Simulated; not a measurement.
H started on an O site next to H started on an O site in orthorhombic Pca2_1 HfO2, 96 atoms, charge +1

All numbers below come from DFT, PBEsol, PAW, plane waves.

Command:

```sh
dft run in.yaml --threads 8 --pin off --max-ram 118750MiB --runs-dir r --events-out ev --progress --plain --backend cuda --devices 0, --max-vram 170GiB
```

The input less its lattice and atoms (starting moments on atoms near the defect: 1 μB in all):

```yaml
crystal:
  symmetry: { detect: false }
kpoints:
  mp_grid: { grid: [1, 1, 1], shift: [0.25, 0.25, 0.25] }
hamiltonian:
  xc: pbesol
total_charge: 1
magnetization:
  spin_polarized: true
scf:
  occupations: { method: fermi_dirac, width: 0.01 }
relax:
  f_tol: 0.03
  max_steps: 80
  escape_saddle: false
  adjacent_minimum: "off"
output:
  forces: true
  eigenvalues: true
  populations: true
  charged_corrections: { epsilon: 28 }
```

Start:

```
Hf O H
1.0
    10.45658    0.00000    0.00000
     0.00000   10.03455    0.00000
     0.00000    0.00000   10.08314
Hf O H
32 62 2
Cartesian
  0.1854 1.3384 1.2731
  0.1927 1.3269 6.3167
  0.1744 6.3752 1.2875
  0.1911 6.3965 6.2553
  5.4073 1.3710 1.2417
  5.4158 1.3801 6.2769
  5.4325 6.3270 1.2785
  5.3950 6.3246 6.3033
  5.0822 3.6473 3.7572
  5.0696 3.6477 8.7689
  5.0505 8.7034 3.7759
  5.0325 8.6720 8.8060
  10.2924 3.6675 3.7572
  10.3086 3.6446 8.8012
  10.2840 8.7059 3.7651
  10.2726 8.6902 8.8191
  2.7841 3.7043 1.2790
  2.7877 3.6695 6.2888
  2.7780 8.6815 1.2383
  2.8136 8.6993 6.2876
  8.0142 3.6870 1.2396
  8.0155 3.6800 6.2936
  8.0178 8.7098 1.2351
  8.0096 8.6873 6.2831
  2.4255 1.2895 3.7640
  2.4554 1.3603 8.8255
  2.4343 6.3332 3.7446
  2.4473 6.3660 8.7981
  7.6790 1.3567 3.7748
  7.6519 1.3431 8.7728
  7.6536 6.3689 3.7410
  7.6835 6.3635 8.7995
  1.9374 0.3461 0.5453
  1.9444 0.3307 5.5806
  1.9202 5.4290 0.5555
  1.9051 5.3585 5.5568
  7.1278 0.3886 0.5559
  7.1281 0.3463 5.5862
  7.1513 5.4063 0.5190
  7.1638 5.3534 5.5572
  3.2989 4.6850 3.0589
  3.2860 4.6894 8.1145
  3.2985 9.6781 3.0491
  3.3426 9.6801 8.1340
  8.5712 4.6771 3.0687
  8.5261 4.6586 8.1079
  8.5042 9.6868 3.0910
  8.5305 9.6848 8.0939
  4.5556 4.6349 0.5211
  4.5497 9.6904 0.5300
  4.5667 9.6713 5.5841
  9.7737 4.6546 0.5240
  9.7556 4.6871 5.5657
  9.7673 9.6301 0.5474
  9.7754 9.6805 5.5927
  0.7010 0.3519 3.0843
  0.6780 0.3676 8.1152
  0.6636 5.3523 3.0623
  0.6807 5.3698 8.1088
  5.8934 0.3751 3.0768
  5.9402 0.3684 8.1236
  5.9118 5.3858 3.0516
  5.9206 5.4126 8.1035
  3.9977 2.3080 2.5398
  4.0160 2.3059 7.5618
  4.0032 7.2961 2.5104
  3.9940 7.3350 7.5744
  9.2452 2.3230 2.5351
  9.2331 2.2860 7.5837
  9.2571 7.3216 2.5574
  9.2351 7.3258 7.5622
  1.3777 2.7206 2.5317
  1.4032 2.7021 7.5753
  1.3691 7.7197 2.5213
  1.3899 7.7097 7.5492
  6.6236 2.7123 2.5332
  6.6053 2.6933 7.5680
  6.6231 7.7095 2.5198
  6.6179 7.7280 7.5756
  1.2345 2.7442 5.0320
  1.2496 2.7031 10.0802
  1.2512 7.7294 5.0517
  1.1824 7.7653 10.0632
  6.4369 2.7263 5.0422
  6.4268 2.7219 0.0218
  6.4278 7.7166 5.0671
  6.4701 7.7552 0.0053
  3.8259 2.2982 10.0774
  3.8627 7.3043 5.0158
  3.8248 7.3358 0.0074
  9.0654 2.3310 5.0512
  9.0671 2.3209 0.0057
  9.0576 7.3217 5.0697
  9.0822 7.3067 10.0659
  4.4944 4.6574 5.5765
  3.8396 2.3174 5.0224
```

Steps:

```
 step  energy less the first (eV)  largest force component (eV/Å)
start                       0.000                           2.127
    1                      -0.990                           0.950
    2                      -1.277                           0.401
    3                      -1.359                           0.241
    4                      -1.368                           0.242
    5                      -1.392                           0.164
    6                      -1.399                           0.079
    7                      -1.401                           0.050
    8                      -1.403                           0.019
```

End:

```
Hf O H
1.0
    10.45658    0.00000    0.00000
     0.00000   10.03455    0.00000
     0.00000    0.00000   10.08314
Hf O H
32 62 2
Direct
  0.01648 0.13499 0.12364
  0.01535 0.13345 0.62504
  0.01591 0.63397 0.12373
  0.01762 0.63484 0.62357
  0.51692 0.13378 0.12348
  0.52079 0.12741 0.62735
  0.51469 0.63324 0.12353
  0.52089 0.64293 0.62663
  0.48198 0.36580 0.36966
  0.48421 0.36615 0.87186
  0.48379 0.86650 0.37244
  0.48228 0.86671 0.87658
  0.98286 0.36699 0.37374
  0.98354 0.36723 0.87395
  0.98405 0.86572 0.37266
  0.98389 0.86632 0.87464
  0.26574 0.36701 0.12248
  0.26128 0.36768 0.62484
  0.26565 0.86774 0.12462
  0.26738 0.86599 0.62359
  0.76615 0.36629 0.12371
  0.76549 0.36672 0.62482
  0.76623 0.86649 0.12422
  0.77006 0.86658 0.62330
  0.23100 0.13438 0.37500
  0.23271 0.13363 0.87298
  0.23403 0.63518 0.37172
  0.23341 0.63418 0.87392
  0.73293 0.13370 0.37339
  0.73533 0.13395 0.87530
  0.73316 0.63377 0.37294
  0.73401 0.63331 0.87530
  0.18360 0.03660 0.05366
  0.18786 0.03959 0.55818
  0.18274 0.53513 0.05352
  0.18846 0.53758 0.55463
  0.68343 0.03597 0.05534
  0.68673 0.03635 0.55511
  0.68278 0.53563 0.05457
  0.67468 0.53195 0.55176
  0.31866 0.46898 0.29976
  0.31817 0.46665 0.80115
  0.31627 0.96403 0.30658
  0.31700 0.96608 0.80398
  0.81579 0.46453 0.30460
  0.81590 0.46505 0.80402
  0.81696 0.96505 0.30539
  0.81640 0.96420 0.80436
  0.43368 0.46391 0.05209
  0.43332 0.96464 0.05542
  0.43545 0.96076 0.55523
  0.93279 0.46513 0.05409
  0.93319 0.46546 0.55527
  0.93360 0.96480 0.05543
  0.93628 0.96361 0.55419
  0.06811 0.03652 0.30506
  0.06552 0.03619 0.80519
  0.06628 0.53655 0.30560
  0.06708 0.53536 0.80295
  0.56721 0.03440 0.30323
  0.56692 0.03519 0.80682
  0.56429 0.53505 0.30545
  0.56670 0.53494 0.80109
  0.38172 0.22859 0.25400
  0.38358 0.23353 0.73926
  0.38273 0.73157 0.24931
  0.38322 0.73142 0.75093
  0.88243 0.22989 0.25005
  0.88340 0.23064 0.74992
  0.88245 0.73009 0.24931
  0.88372 0.72978 0.74928
  0.13229 0.27235 0.24953
  0.13229 0.27012 0.74935
  0.13215 0.77085 0.24902
  0.13364 0.77078 0.74960
  0.63200 0.26989 0.24973
  0.63466 0.26898 0.75077
  0.63281 0.76857 0.24941
  0.63270 0.76979 0.74831
  0.11716 0.26925 0.50069
  0.11690 0.27066 0.99906
  0.11936 0.77180 0.49905
  0.11658 0.77002 0.99974
  0.60763 0.27033 0.50206
  0.61704 0.27041 0.99961
  0.62053 0.77286 0.49971
  0.61632 0.76970 0.99933
  0.36742 0.22962 0.99731
  0.37145 0.72331 0.50063
  0.36593 0.73040 0.00041
  0.86430 0.23146 0.50002
  0.86744 0.23036 0.00010
  0.86814 0.72844 0.49912
  0.86652 0.73050 0.99959
  0.43201 0.45735 0.55389
  0.37169 0.22245 0.50057
```

Self-consistency was reached.

Time: 14 s of wall time on one NVIDIA GB200 with 8 processor threads, on a host shared with other runs; peak host memory 2.2 GiB.

Question: How much energy did the relaxation gain, and which atom moved most?

Answer: 1.40 eV in 8 steps, from a start with small random displacements; atom 8 (Hf) moved 0.14 Å, the median atom 0.04 Å (drift of the whole cell removed).

The moment started at 1 μB and ended at 1.0 μB; no other spin state is shown. The one k point has no symmetry partners, which can distort the end along one axis.
